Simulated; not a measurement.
# GdSn3 in the AuCu3-type structure

Method: PBE, scalar-relativistic; collinear spin; PAW, 420 eV, Γ-centred 8×8×4 mesh, 0.05 eV Gaussian smearing. The datasets are the program's generated set soft_2.

```yaml
crystal:
  lattice:
    - [4.73235, 0.00000, 0.00000]
    - [0.00000, 4.73235, 0.00000]
    - [0.00000, 0.00000, 9.46470]
  atoms:
    - { symbol: Gd, position: [0.00000, 0.00000, 0.00000] }
    - { symbol: Sn, position: [0.00000, 0.50000, 0.25000] }
    - { symbol: Sn, position: [0.50000, 0.50000, 0.00000] }
    - { symbol: Sn, position: [0.50000, 0.00000, 0.25000] }
    - { symbol: Gd, position: [0.00000, 0.00000, 0.50000] }
    - { symbol: Sn, position: [0.00000, 0.50000, 0.75000] }
    - { symbol: Sn, position: [0.50000, 0.50000, 0.50000] }
    - { symbol: Sn, position: [0.50000, 0.00000, 0.75000] }
```

The compound is reported in the structure type of the start.

Magnetic state: antiferromagnetic, site spin moments Gd 6.93, -6.93 μB.

The geometry was relaxed with PBE and stays fixed; the gap of the first row includes a band path, the others are on their meshes. A negative pressure means that the level wants a smaller cell.

```tsv
level	k-mesh	gap (eV)	P (GPa)	largest spin moment (μB)	f electrons (Löwdin)
PBE	8×8×4	metal	0.0	6.93	7.22
LDA	8×8×4	metal	-4.8	6.89	7.24
```

What do the gap, the largest spin moment and the pressure become under PBEsol (8×8×4)?

Gap zero (metallic), pressure -3.1 GPa, largest spin moment 6.93 μB.

**Why the levels differ.**

To first order a pressure P at this geometry moves the equilibrium volume by ΔV/V ≈ P/B0, with B0 = 55 GPa from PBE's equation of state: PBEsol −3.07/54.7 = −5.6 %, about 25.0 Å³/atom; LDA −4.82/54.7 = −8.8 %, about 24.2 Å³/atom (from 26.50). These are estimates, not relaxations, and those over 6 % overshoot where the cell shrinks, since it stiffens.

The pressures rise from LDA over PBEsol to PBE. The gradient terms favour an uneven density and so weaken the binding; PBEsol's are smaller than PBE's, and LDA has none.

No row holds spin–orbit coupling, which matters for elements this heavy.

Without a U the 4f levels of Gd lie too near the Fermi level, so their share of the states there, and what hangs on it, is overstated. The run wasn't fully tested for a lower electronic state.

Pressures are a third of the stress tensor's trace.

Timing: 10 of the runs behind this (inputs of 8 atoms) needed 50 s to 4.7 min of wall time each (median 74 s), on 2 threads of Arm Neoverse V2. Among them: PBEsol single point, 50 s; LDA single point, 64 s; PBE fixed-volume relaxation (7 runs), 69 to 86 s each. Launch command: `dft run input.yaml --threads 2 --pin off --max-ram 2662MiB --backend cpu --events-out ev --progress --plain --runs-dir out`. The times give a sense of scale, and aren't a controlled comparison. The hosts were shared, and the program was a development build.
